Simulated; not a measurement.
All numbers below come from DFT PBE, scalar-relativistic, plane waves, PAW. Settings: cutoff 420 eV, Γ-centred meshes spaced at most about 0.3 Å⁻¹ (2π included), Gaussian smearing. No spin polarisation.

Each guess is relaxed in cell and atoms at zero pressure, on a coarse mesh first where it starts far from rest and then on a converged one. The steps can't lower the symmetry of the start, but it can rise. Energies are static (0 K, no zero-point motion).

Two unrelaxed guesses for Sn₅GeO₆:

A.

```yaml
crystal:
  lattice:
    - [2.70498, -8.11495, 0.00000]
    - [2.70498, 8.11495, 0.00000]
    - [0.00000, 0.00000, 4.87498]
  atoms:
    - { symbol: Sn, position: [0.33333, 0.66667, 0.23690] }
    - { symbol: Sn, position: [0.66667, 0.33333, 0.23690] }
    - { symbol: Sn, position: [0.16667, 0.83333, 0.76310] }
    - { symbol: Sn, position: [0.83333, 0.16667, 0.76310] }
    - { symbol: Sn, position: [0.50000, 0.50000, 0.76310] }
    - { symbol: Ge, position: [0.00000, 0.00000, 0.23690] }
    - { symbol: O, position: [0.00000, 0.50000, 0.00000] }
    - { symbol: O, position: [0.66667, 0.83333, 0.00000] }
    - { symbol: O, position: [0.33333, 0.16667, 0.00000] }
    - { symbol: O, position: [0.50000, 0.00000, 0.00000] }
    - { symbol: O, position: [0.16667, 0.33333, 0.00000] }
    - { symbol: O, position: [0.83333, 0.66667, 0.00000] }
```

B.

```yaml
crystal:
  lattice:
    - [3.82543, 0.00000, 0.00000]
    - [0.00000, 3.82543, 0.00000]
    - [0.00000, 0.00000, 14.62495]
  atoms:
    - { symbol: Sn, position: [0.50000, 0.50000, 0.07897] }
    - { symbol: Sn, position: [0.50000, 0.50000, 0.41230] }
    - { symbol: Sn, position: [0.50000, 0.50000, 0.74563] }
    - { symbol: Sn, position: [0.00000, 0.00000, 0.25437] }
    - { symbol: Sn, position: [0.00000, 0.00000, 0.58770] }
    - { symbol: Ge, position: [0.00000, 0.00000, 0.92103] }
    - { symbol: O, position: [0.00000, 0.50000, 0.00000] }
    - { symbol: O, position: [0.00000, 0.50000, 0.33333] }
    - { symbol: O, position: [0.00000, 0.50000, 0.66667] }
    - { symbol: O, position: [0.50000, 0.00000, 0.00000] }
    - { symbol: O, position: [0.50000, 0.00000, 0.33333] }
    - { symbol: O, position: [0.50000, 0.00000, 0.66667] }
```

Question: Which guess leads to the lower structure, and by how much?

Answer: A ends lower, by 5 meV/atom. A: Cmm2 at 17.8 Å³/atom → Cmm2 at 18.3 Å³/atom; B: P4mm at 17.8 Å³/atom → P4mm at 18.3 Å³/atom. Counting O atoms around Ge and Sn (those within 1.25 times the shortest such distance or 1.15 times the sum of covalent radii, 1.27 where that leaves under three), the end of A and the end of B both have Sn 4, Ge 4. End of A. Conventional cell: a = 5.411 Å, b = 16.235 Å, c = 5.010 Å. Around Sn on a site of symmetry m lie 4 O at 2.26–2.27 Å; Ge has 4 O at 2.11 Å; around O on a site of symmetry 2 lie 4 Sn at 2.24–2.26 Å and 4 O at 2.71–2.74 Å; 3 more sites not described. End of B. Conventional cell: a = 3.830 Å, c = 14.973 Å. Around Sn on its first site lie 4 O at 2.25 Å; around Ge lie 4 O at 2.14 Å; O on its first site has 2 Ge at 2.14 Å, 2 Sn at 2.25 Å and 4 O at 2.71 Å; 6 more sites not described.

Ends held by symmetry can be saddle points. Neither end is the lowest form computed: that has space group P1 (No. 1) and lies 5 meV/atom below the better end. Weakly bound directions are ill-defined at this level, which has no dispersion term (Cmm2, P4mm), and this can change margins and order among such cells. Some candidate types were left out of the draw beforehand, so a known form may be missing.
